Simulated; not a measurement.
# NbW: convergence with scf exx energy threshold

The system is NbW.

```xyz
2
Lattice="0.0000 2.6733 2.6733 2.6733 0.0000 2.6733 2.6733 2.6733 0.0000" Properties=species:S:1:pos:R:3 pbc="T T T"
Nb    0.0000    0.0000    0.0000
W     2.6733    2.6733    2.6733
```

The cell was built by a generator and needn't be a form met in nature.

```yaml
Program: an electronic-structure code
Task: convergence study
Functional: HSE06
Potentials_or_basis: built-in PAW
Cutoff: "420 eV (not typed: the program's choice for these potentials)"
k_mesh: 5 × 5 × 5
Occupations: fermi-dirac, width 0.05 eV
Spin: no spin polarisation
```

These are the settings of the first run; the series varies scf exx energy threshold, with any setting tied to it.

Hardware: 2 threads of Intel(R) Xeon(R) Platinum 8488C (Sapphire Rapids) (shared host).

```csv
scf exx energy threshold,"energy less the tightest run, at zero smearing (meV/atom)",SCF cycles,CPU time (s),peak memory (GiB)
0.01,0.00,19,21,0.92
0.001,0.00,19,21,0.92
0.0001,0.00,19,21,0.93
1e-05,0.00,19,20,0.93
1e-06,0.00,20,21,0.93
1e-07,0.00,26,23,0.9
```

Against the tightest run, the energy stays within 1 meV/atom from 0.01 on. The tightest run that finished is the yardstick and may itself not be fully converged.

Caveat, for the tightest run too: the k mesh is coarse (spacing up to 0.41 Å⁻¹), so the values aren't converged, least of all with exact exchange. The run has no spin-orbit coupling, so splittings on W are missing.
